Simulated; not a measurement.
# AlClO: the cost of one run

Method: DFT LDA, scalar-relativistic, plane waves, PAW.

### 1 Starting point

Symmetry: Pmmn, No. 59, orthorhombic system. Conventional cell: a = 3.610 Å, b = 3.620 Å, c = 7.670 Å, α = 90.00°, β = 90.00°, γ = 90.00°. Al (site symmetry mm2) has 4 O at 1.81 to 2.06 Å and 2 Cl at 2.52 Å as nearest neighbours. Cl (site symmetry mm2) is surrounded by 2 Al at 2.52 Å. O (site symmetry mm2) is surrounded by 4 Al at 1.81 to 2.06 Å.

Structure file:

```cif
data_structure
_symmetry_space_group_name_H-M 'Pmmn:1'
_symmetry_Int_Tables_number 59
_cell_length_a 3.6100
_cell_length_b 3.6200
_cell_length_c 7.6700
_cell_angle_alpha 90.000
_cell_angle_beta 90.000
_cell_angle_gamma 90.000
_cell_volume 100.23
loop_
_atom_site_label
_atom_site_type_symbol
_atom_site_symmetry_multiplicity
_atom_site_Wyckoff_symbol
_atom_site_fract_x
_atom_site_fract_y
_atom_site_fract_z
_atom_site_occupancy
Al1 Al 2 b 0.00000 0.50000 0.07000 1
Cl1 Cl 2 a 0.50000 0.50000 0.30000 1
O1 O 2 a 0.50000 0.50000 0.94000 1
```

The structure comes from the Crystallography Open Database.

### 2 A first look at the start

Contents of input.yaml:

```yaml
crystal:
  lattice:
    - [3.61, 0.0, 0.0]
    - [0.0, 3.62, 0.0]
    - [0.0, 0.0, 7.67]
  atoms:
    - { symbol: Al, position: [0.0, 0.5, 0.07] }
    - { symbol: Al, position: [0.5, 0.0, 0.93] }
    - { symbol: Cl, position: [0.5, 0.5, 0.3] }
    - { symbol: Cl, position: [0.0, 0.0, 0.7] }
    - { symbol: O, position: [0.5, 0.5, 0.94] }
    - { symbol: O, position: [0.0, 0.0, 0.06] }
basis:
  ecutwfc: 420
kpoints:
  mp_grid: { grid: [6, 6, 4] }
hamiltonian:
  xc: lda
scf:
  occupations: { method: gaussian, width: 0.1 }
output:
  forces: true
  stress: true
  eigenvalues: true
```

Run with:

```console
$ dft run input.yaml --threads 2 --pin off --max-ram 2560MiB --backend cpu --events-out ev --progress --plain --runs-dir out
```

What time and memory should one allow on 2 threads of an Arm CPU, shared host?

About 6.7 s, with a peak of 0.39 GiB.
